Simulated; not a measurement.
The elements of this relaxed trial crystal are hidden behind letters.

```
lattice vectors (Å)
   2.9741    0.0000    0.0000
   0.0000    2.9741    0.0000
   0.0000    0.0000   12.7008
fractional positions
X 0.0000 0.0000 0.8307
X 0.5000 0.5000 0.0000
X 0.0000 0.0000 0.1693
X 0.5000 0.5000 0.3272
X 0.5000 0.5000 0.6728
Z 0.0000 0.0000 0.5000
Q 0.0000 0.0000 0.0000
Q 0.5000 0.5000 0.1641
Q 0.0000 0.0000 0.3544
Q 0.5000 0.5000 0.5000
Q 0.0000 0.0000 0.6456
Q 0.5000 0.5000 0.8359
```

These are results of DFT PBE, scalar-relativistic, plane waves, PAW, not measurements. Plane waves to 420 eV, a 12×12×4 mesh through Γ for the 12-atom cell and 0.10 eV Gaussian smearing; no spin polarisation.

* Space group: P4/mmm (No. 123)
* Conventional cell: a = 2.974 Å, c = 12.701 Å
* Volume per atom: 9.36 Å³
* Density: 5.19 g/cm³
* Energy over the elements: −1.40 eV/atom
* Gap on the 12×12×4 mesh of the 12-atom cell: 0 eV (a metal)

Energies are uncorrected and count from the elements' standard states at the same level.

Task: X is a d-block element of period 4, Z is a p-block element of period 3 and Q is a p-block element of period 2. Which elements are they?

Result: X = Ti, Z = Si, Q = N, so the formula is Ti5SiN6. Density times volume gives a mean mass of 5.19 × 9.36/1.6605 = 29.3 u per atom, and this set has 29.3 u. Ti on a site of symmetry 4mm has 5 N at 2.10–2.15 Å, 1 N at 2.35 Å and 12 Ti at 2.91–3.01 Å; Si has 2 N at 1.85 Å and 4 N at 2.10 Å; N on a site of symmetry 4/mmm has 6 Ti at 2.10–2.15 Å; 5 more sites not described. Other sets within the hints have nearly the same mass, so mass alone doesn't settle it; this one was computed.

A structure relaxed within its symmetry needn't be a true minimum. Another cell of Ti5SiN6 relaxed alike, in P-3m1, lies 26 meV/atom lower, so this cell isn't the stable form at this level.

Wall time of the runs with 12 atoms in the input, where recorded: PBE single point, 33 s; PBE cell relaxation (3 runs), 82 s to 3.9 min each. They ran on one thread of Intel Xeon 6975P-C (Granite Rapids). Launch command: `dft run input.yaml --threads 1 --pin off --max-ram 2560MiB --backend cpu --events-out ev --progress --plain --runs-dir out`. The times give a sense of scale, and aren't a controlled comparison. The hosts were shared with other jobs. The program was a development build.
